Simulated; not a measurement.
The cell is MoSSe as a Janus 1T monolayer; cell and atoms were relaxed with r2SCAN. In-plane lattice: a = 3.253 Å, b = 3.253 Å, γ = 120.0°; thickness between the outer nuclei 3.25 Å. Around Mo lie 3 S at 2.41 Å and 3 Se at 2.56 Å; around S lie 3 Mo at 2.41 Å; around Se lie 3 Mo at 2.56 Å.

```cif
data_structure
_symmetry_space_group_name_H-M 'P 1'
_symmetry_Int_Tables_number 1
_cell_length_a 3.2525
_cell_length_b 3.2525
_cell_length_c 30.2914
_cell_angle_alpha 90.000
_cell_angle_beta 90.000
_cell_angle_gamma 120.000
_cell_volume 277.52
loop_
_atom_site_label
_atom_site_type_symbol
_atom_site_fract_x
_atom_site_fract_y
_atom_site_fract_z
_atom_site_occupancy
Mo1 Mo 0.00000 0.00000 0.29962 1
S1 S 0.33333 0.66667 0.34954 1
Se1 Se 0.66667 0.33333 0.24218 1
```
Periodic in the plane only; c spans the vacuum.

The questions ask for values computed with an electronic-structure code on this geometry. All values are calculated for a non-magnetic cell, which may be hypothetical.

Given (12×12×1 mesh): With r2SCAN the bands overlap by 0.29 eV (counted from 1, band 18 peaks at K and band 19 bottoms out at Γ): no gap.

Question: How does the gap change from r2SCAN to PBE (12×12×1)?

Answer: PBE gives no gap: the lowest nominally empty band dips 0.21 eV below the top of the last filled one (its bottom at K–Γ (0.40 of the way from K), the top at K), so the cell is a metal or semimetal at this level.

Question: How does the gap change from r2SCAN to PBE+SOC (12×12×1)?

Answer: With PBE+SOC the bands overlap by 0.34 eV (counted from 1, band 36 peaks at K and band 37 bottoms out at Γ): no gap. Spin-orbit coupling itself accounts for -0.13 eV.

Question: What do these levels agree on?

Answer: No level opens a gap, but no hybrid is among them, and semilocal functionals can close a real gap.

Only the levels marked +SOC include spin-orbit coupling.

Where an edge lies off the special points, it is a point of the mesh or the k point where a search put PBE's edge or least direct gap, reused for the other functionals, whose own edges may lie a little apart.
